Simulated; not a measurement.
Computed with DFT PBE, scalar-relativistic, plane waves, PAW. Cutoff 420 eV, Γ-centred meshes of about 0.25 Å⁻¹ or finer for metals and 0.3 Å⁻¹ for insulators (2π included), Gaussian smearing. No spin polarisation.

Structures of Sn₄AsSe, relaxed with PBE:

A.

```cif
data_structure
_symmetry_space_group_name_H-M 'P4mm'
_symmetry_Int_Tables_number 99
_cell_length_a 4.2510
_cell_length_b 4.2510
_cell_length_c 9.0043
_cell_angle_alpha 90.000
_cell_angle_beta 90.000
_cell_angle_gamma 90.000
_cell_volume 162.72
loop_
_atom_site_label
_atom_site_type_symbol
_atom_site_symmetry_multiplicity
_atom_site_Wyckoff_symbol
_atom_site_fract_x
_atom_site_fract_y
_atom_site_fract_z
_atom_site_occupancy
Sn1 Sn 1 b 0.50000 0.50000 0.34193 1
Sn2 Sn 1 a 0.00000 0.00000 0.66597 1
Sn3 Sn 1 b 0.50000 0.50000 0.98262 1
Sn4 Sn 1 a 0.00000 0.00000 0.00971 1
As1 As 1 b 0.50000 0.50000 0.65189 1
Se1 Se 1 a 0.00000 0.00000 0.34788 1
```

B.

```cif
data_structure
_symmetry_space_group_name_H-M 'P3m1'
_symmetry_Int_Tables_number 156
_cell_length_a 4.1497
_cell_length_b 4.1497
_cell_length_c 10.8886
_cell_angle_alpha 90.000
_cell_angle_beta 90.000
_cell_angle_gamma 120.000
_cell_volume 162.38
loop_
_atom_site_label
_atom_site_type_symbol
_atom_site_symmetry_multiplicity
_atom_site_Wyckoff_symbol
_atom_site_fract_x
_atom_site_fract_y
_atom_site_fract_z
_atom_site_occupancy
Sn1 Sn 1 a 0.00000 0.00000 0.00513 1
Sn2 Sn 1 c 0.66667 0.33333 0.30715 1
Sn3 Sn 1 b 0.33333 0.66667 0.64093 1
Sn4 Sn 1 c 0.66667 0.33333 0.82145 1
As1 As 1 b 0.33333 0.66667 0.15443 1
Se1 Se 1 a 0.00000 0.00000 0.47590 1
```

C.

```cif
data_structure
_symmetry_space_group_name_H-M 'P-3m1'
_symmetry_Int_Tables_number 164
_cell_length_a 4.0552
_cell_length_b 4.0552
_cell_length_c 11.5080
_cell_angle_alpha 90.000
_cell_angle_beta 90.000
_cell_angle_gamma 120.000
_cell_volume 163.89
loop_
_atom_site_label
_atom_site_type_symbol
_atom_site_symmetry_multiplicity
_atom_site_Wyckoff_symbol
_atom_site_fract_x
_atom_site_fract_y
_atom_site_fract_z
_atom_site_occupancy
Sn1 Sn 2 d 0.66667 0.33333 0.33915 1
Sn2 Sn 2 d 0.66667 0.33333 0.85334 1
As1 As 1 a 0.00000 0.00000 0.00000 1
Se1 Se 1 b 0.00000 0.00000 0.50000 1
```

With PBE the energies per atom relative to A are: B +14 meV, C +34 meV.

Question: What do the differences become with r2SCAN (500 eV) at these PBE geometries?

Answer: The order stays A < B < C.

| cell | group | coarse PBE screen (meV/atom, to 10) | PBE, fine mesh (meV/atom) | r2SCAN at the PBE cell (meV/atom) | r2SCAN pressure (GPa) | gap PBE (eV) | gap r2SCAN (eV) |
| --- | --- | --- | --- | --- | --- | --- | --- |
| A | P4mm | 0 | 0 | 0 | -1.5 | 0.00 | 0.00 |
| B | P3m1 | 30 | 14 | 26 | -1.5 | 0.00 | 0.00 |
| C | P-3m1 | 50 | 34 | 68 | -1.4 | 0.00 | 0.00 |

Energies count from A, gaps are read on the mesh, and pressure is positive in compression.

The k mesh leaves some 4 meV/atom of noise in the energy of each metallic cell. In P4mm, P3m1, P-3m1 an odd number of electrons in the primitive cell allows no gap without spin; a larger cell or a magnetic state could open one. With atoms moved at random, A (by 9 meV/atom) fell into a lower structure. B and C had no clear such test and can be saddle points.

Wall-clock times, where recorded: r2SCAN single point (3 runs, 6 atoms), 60 to 93 s each on one thread; PBE cell relaxation (3 runs, 6 atoms), 3.1 to 6.5 min each on one thread; PBE phonon run, 15 min on 3 threads. They ran on Arm Neoverse V2. Launch command of the longest: `dft run input.yaml --threads 3 --pin off --max-ram 7680MiB --backend cpu --events-out ev --progress --plain --runs-dir out`. Each time covers all that its run computed. The hosts were shared, and the program was a development build.
